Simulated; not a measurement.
All numbers below come from DFT PBE, scalar-relativistic, plane waves, PAW. Settings: cutoff 420 eV, Γ-centred meshes spaced at most about 0.3 Å⁻¹, and about 0.25 Å⁻¹ or finer for metals (2π included), Gaussian smearing. Spin is collinear in cells that carry moments; the others ran without spin or lost their moments.

Each guess is relaxed in cell and atoms at zero pressure, on a coarse mesh first where it starts far from rest and then on a converged one. The steps can't lower the symmetry of the start, but it can rise. Energies are static (0 K, no zero-point motion).

Two unrelaxed guesses for Yb₂Zr:

A.

```xyz
6
Lattice="0.0000 4.0241 4.0241 4.0241 0.0000 4.0241 4.0241 4.0241 0.0000" Properties=species:S:1:pos:R:3 pbc="T T T"
Yb    5.0301    5.0301    5.0301
Yb    5.0301    3.0181    3.0181
Yb    3.0181    3.0181    5.0301
Yb    3.0181    5.0301    3.0181
Zr    0.0000    0.0000    0.0000
Zr    2.0120    2.0120    2.0120
```

B.

```xyz
3
Lattice="3.4649 0.0000 0.0000 0.0000 3.4649 0.0000 0.0000 0.0000 5.0718" Properties=species:S:1:pos:R:3 pbc="T T T"
Yb    0.0000    0.0000    2.5359
Yb    1.7325    1.7325    0.0000
Zr    0.0000    0.0000    0.0000
```

**Question.** Which guess leads to the lower structure, and by how much?

**Answer.** A ends lower, by 220 meV/atom. A: Fd-3m at 21.7 Å³/atom → Fd-3m (cubic Laves (C15) type) at 28.9 Å³/atom; B: P4/mmm at 20.3 Å³/atom → P4/mmm at 34.7 Å³/atom. Counting all near atoms (those within 1.25 times the shortest distance at each site; a plus sign parts nearer from farther groups; a slash parts the counts of unlike sites), the end of A has Yb 6+6, Zr 16 and the end of B has Yb 2/4, Zr 6. End of A. Conventional cell: a = 8.851 Å. Around Yb lie 6 Yb at 3.13 Å and 6 Zr at 3.67 Å; around Zr lie 12 Yb at 3.67 Å and 4 Zr at 3.83 Å. End of B. Conventional cell: a = 4.153 Å, c = 6.035 Å. Yb on its first site has 2 Zr at 3.02 Å; Yb on its second site is surrounded by 4 Zr at 2.94 Å; Zr is surrounded by 6 Yb at 2.94–3.02 Å.

Ends held by symmetry can be saddle points. Neither end is the lowest form computed: that has space group P6/mmm (No. 191) and lies 0.33 eV/atom below the better end. Even the lowest of the cells shown lies +0.58 eV/atom against the elements. The 4f shell of Yb is treated without a Hubbard U. The magnetic state reached may not be the lowest. Some structure types and database cells were kept out of the candidates from the start, so a known form may be missing.
